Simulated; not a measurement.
An input:

```yaml
crystal:
  lattice:
    - [6.3813900611, 0.0, 0.0]
    - [-3.1906950305, 5.5264459044, 0.0]
    - [0.0, 0.0, 3.7858264504]
  atoms:
    - { symbol: Na, position: [1.0, 1.0, 1.0] }
    - { symbol: Na, position: [0.3333333333, 0.6666666667, 0.5] }
    - { symbol: Na, position: [0.6666666667, 0.3333333333, 0.5] }
hamiltonian:
  xc: rpbe
  pseudopotentials:
    kind: paw
    paw:
      Na: "pseudopotentials/Na.paw"
basis:
  ecutwfc: 420
  fft_grid_basis: typed
kpoints:
  mp_grid: { grid: [7, 7, 10], shift: [0, 0, 0] }
magnetization:
  spin_polarized: false
scf:
  occupations: { method: fermi_dirac, width: 0.1 }
  lower_state_search: "off"
output:
  stress: true
  write_density: true
  write_potential: true
  elf: true
  volumetric_format: npy
```

and its output:

```
Engine: dft, x86_64-unknown-linux-gnu
Pseudopotentials: kind: paw
Pseudopotential: Na, paw, valence charge 9, recommended cutoff 420 eV (normal) 
Functional definition: RPBE
  parameter kappa = 0.804
  parameter beta = 0.06672455060314922
  exchange = rpbe_x(kappa = kappa, mu = beta*pi^2/3)
  correlation = pbe_c(beta = beta)
Crystal: 3 atoms, lattice volume = 133.512 Å³
Basis set: ecut = 420 eV, 2641 PW (Γ)
Bands: 18, of which v1, the nominal top of the filled ones, is band 14 counted from 1 (13 counted from 0)
Symmetry: 24 space group operations
Space group: P6/mmm (ITA 191), of the structure as read, at distance tolerance 5.1e-5 Å
k-points: 48 of 490
Non-local potential: Na, projectors of the file, l = 0: 3, l = 1: 2, l = 2: 1
PAW form: soft (Blöchl's): semilocal exchange-correlation on the pseudo side does not see the compensation charge
PAW frozen core: Na, regenerated for the run's functional, and the local potential with it (the file was generated under x = pbe(κ = 0.804, μ = 0.2195149727645171), c = pbe(β = 0.06672455060314922))
PAW one-centre angular grid: Na, 110 points (default); XC on 64 Gauss nodes
Initial density: superposition of atomic densities (neutral atoms: chi_scale 0, normalization atom), corrected by the library's trained network
Initial wavefunctions: pseudopotential atomic-orbital guess
Functional: x = rpbe, c = pbe(β = 0.06672455060314922)
SCF iter   1: F=—  HF=-4467.275730 eV  |F-HF|=—  |Δ(HF+E_count)|=         —  Δρ=2.07e-3  dr2=2.70e-3  ethr=1.77e-3  ⟨swp⟩=4.1  Hψ=3539  notcnv=0
SCF iter   2: F=—  HF=-4467.273569 eV  |F-HF|=—  |Δ(HF+E_count)|=   2.16e-3  Δρ=4.44e-4  dr2=2.70e-4  ethr=9.99e-6  ⟨swp⟩=2.0  Hψ=1878  notcnv=0
SCF iter   3: F=—  HF=-4467.273701 eV  |F-HF|=—  |Δ(HF+E_count)|=   1.33e-4  Δρ=2.48e-4  dr2=1.09e-4  ethr=1.00e-6  ⟨swp⟩=1.2  Hψ=874  notcnv=0
SCF iter   4: F=—  HF=-4467.273756 eV  |F-HF|=—  |Δ(HF+E_count)|=   5.49e-5  Δρ=5.65e-5  dr2=8.35e-6  ethr=4.03e-7  ⟨swp⟩=1.9  Hψ=939  notcnv=0
SCF iter   5: F=—  HF=-4467.273756 eV  |F-HF|=—  |Δ(HF+E_count)|=   5.68e-8  Δρ=1.17e-5  dr2=1.60e-7  ethr=3.09e-8  ⟨swp⟩=2.9  Hψ=1424  notcnv=0
SCF iter   6: F=-4467.273756 eV  HF=-4467.273756 eV  |F-HF|=7.32e-9  |Δ(HF+E_count)|=   9.15e-8  Δρ=3.26e-6  dr2=1.54e-8  ethr=3.70e-10  ⟨swp⟩=7.9  Hψ=5134  notcnv=0
SCF 1 converged in 6 iterations: F = -4467.273756 eV  dr2 = 1.54e-8
SCF converged after 6 iterations
Free energy (F): -4467.273756 eV
Harris-Foulkes:  -4467.273756 eV  (|F-HF|=7.32e-9)
Internal energy: -4467.214184 eV  (E = F + TS)
E sigma→0 (E₀):  -4467.243970 eV
Entropy (-TS):   -0.059572 eV (-19.857 meV/atom)
Fermi energy:    1.135889 eV
--- Per-component energies (eV) ---
  E_band       = -743.781960
  E_kinetic    = 359.621106
  E_local      = -4488.428023  (includes V_loc(G=0)·N_el)
  E_nonlocal   = 343.946368
  E_hartree    = 1653.235597
  E_xc         = -115.548062
  E_vxc        = -147.393747  (∫ρ·V_xc dr)
  E_paw        = -796.205178  (= ΣΔE_a)
  E_vpaw       = -117.996281  (= ΣTr[D̂ρ^β])
  E_aug_tail   = -0.000119  (compensation charges beyond the density's cutoff)
  E_ewald      = -1423.760817
  E_core_change = -0.075056  (= ΣΔE_core)
  E_smearing   = -0.059572  (= −TS)
  E_closure    = -0.000000  (closes the sum)
  Σ components = -4467.273756   (vs F -4467.273756, Δ=0.00e0)
--- Stress (GPa, compression-positive) ---
       -0.659103      -0.000000       0.000000
        0.000000      -0.659103      -0.000000
        0.000000      -0.000000      -0.526570
  P = ⅓ Tr σ = -0.6149 GPa (-6.149 kbar)
--- Band table (eV; the first three rows and the last of 48) ---
  k-point 0: bands = ["-52.1977", "-52.1966", "-52.1299", "-23.9589", "-23.9589", "-23.9451", "-23.9451", "-23.9450", "-23.9423", "-23.8820", "-23.8820", "-23.8792", "-1.7792", "2.9034", "2.9034", "2.9172", "2.9172", "3.5862"]
  k-point 1: bands = ["-52.1977", "-52.1966", "-52.1299", "-23.9587", "-23.9587", "-23.9465", "-23.9450", "-23.9450", "-23.9438", "-23.8819", "-23.8819", "-23.8807", "-1.6715", "3.0022", "3.0022", "3.0157", "3.0157", "3.6761"]
  k-point 2: bands = ["-52.1976", "-52.1965", "-52.1298", "-23.9583", "-23.9583", "-23.9504", "-23.9475", "-23.9446", "-23.9446", "-23.8846", "-23.8816", "-23.8816", "-1.3498", "3.2987", "3.2987", "3.3113", "3.3113", "3.8575"]
  k-point 47: bands = ["-52.1968", "-52.1966", "-52.1294", "-23.9594", "-23.9589", "-23.9587", "-23.9519", "-23.9490", "-23.9421", "-23.8945", "-23.8807", "-23.8807", "1.9779", "2.0352", "2.6137", "2.6388", "2.8488", "2.9453"]
```

Time and hardware: the RPBE equation of state behind this (3 atoms in its input) took 5.9 s (wall time) on 2 threads (processor not recorded). The program was a development build.
